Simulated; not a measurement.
Here is an unrelaxed guess for Al6NiPt5.

```cif
data_structure
_symmetry_space_group_name_H-M 'P 1'
_symmetry_Int_Tables_number 1
_cell_length_a 3.1316
_cell_length_b 3.1316
_cell_length_c 18.7899
_cell_angle_alpha 90.000
_cell_angle_beta 90.000
_cell_angle_gamma 90.000
_cell_volume 184.28
loop_
_atom_site_label
_atom_site_type_symbol
_atom_site_fract_x
_atom_site_fract_y
_atom_site_fract_z
_atom_site_occupancy
Al1 Al 0.00000 0.00000 0.58333 1
Al2 Al 0.00000 0.00000 0.75000 1
Al3 Al 0.00000 0.00000 0.91667 1
Al4 Al 0.00000 0.00000 0.08333 1
Al5 Al 0.00000 0.00000 0.25000 1
Al6 Al 0.00000 0.00000 0.41667 1
Ni1 Ni 0.50000 0.50000 0.50000 1
Pt1 Pt 0.50000 0.50000 0.66667 1
Pt2 Pt 0.50000 0.50000 0.83333 1
Pt3 Pt 0.50000 0.50000 0.00000 1
Pt4 Pt 0.50000 0.50000 0.16667 1
Pt5 Pt 0.50000 0.50000 0.33333 1
```

All numbers below come from DFT PBE, scalar-relativistic, plane waves, PAW. Settings: cutoff 420 eV, Γ-centred mesh 6×6×1 on the computed 12-atom cell, Gaussian smearing of 0.10 eV; collinear spin from starting moments 0.0 0.0 0.0 0.0 0.0 0.0 2.0 0.0 0.0 0.0 0.0 0.0 μB.

The zero of energy is the elements' standard structures at the same level; no fitted shifts are applied.

Problem. Estimate its pressure, forces and energy as it stands.

Solution. The pressure is -9.3 GPa (the mean over three directions, positive in compression), the largest force is 0.73 eV/Å, and the energy is −0.81 eV/atom against the elements. The shortest distance is 2.71 Å.

Problem. How much does it gain on relaxing, and where does it end?

Solution. Relaxing gains under 0.1 eV/atom (the start's value is from the coarse mesh, so the gain is rough) in 17 ionic steps and ends at −0.87 eV/atom on the finer mesh. The symmetry stays P4/mmm (No. 123). The volume per atom shrinks by 6.7 %, from 15.4 to 14.3 Å³. The shortest distance goes from 2.71 Å (Al–Ni and Al–Pt) to 2.56 Å (Al–Ni). Conventional cell: a = 3.063 Å, c = 18.333 Å. Al on its first site is surrounded by 4 Ni at 2.56 Å, 4 Pt at 2.66 Å, 1 Al at 2.71 Å and 5 Al at 3.06–3.11 Å; Ni has 8 Al at 2.56 Å, 2 Pt at 2.90 Å and 4 Ni at 3.06 Å; Pt on a site of symmetry 4mm is surrounded by 8 Al at 2.66–2.67 Å, 1 Ni at 2.90 Å and 5 Pt at 3.06–3.11 Å; 4 more sites not described.

The last run used a 12×12×2 mesh (in the run's order of axes) for its 12-atom cell and Gaussian smearing of 0.10 eV. These runs have no spin–orbit coupling, which can matter for Pt. Trial moments died out on the coarse mesh, so the last step has no spin; another magnetic start might hold. The relaxation can't lower the symmetry of the start. A structure relaxed within its symmetry needn't be a true minimum.

Wall-clock times with 12 atoms in the input, where recorded: PBE single point, 19 s; PBE cell relaxation (2 runs), 1.8 to 2.1 min each. They ran on 4 threads of Intel Xeon at 2.5 GHz (Skylake/Cascade Lake). Launch command: `dft run input.yaml --threads 4 --pin off --max-ram 8192MiB --backend cpu --events-out ev --progress --plain --runs-dir out`. The times give a sense of scale, and aren't a controlled comparison. The hosts were shared, and the program was a development build.
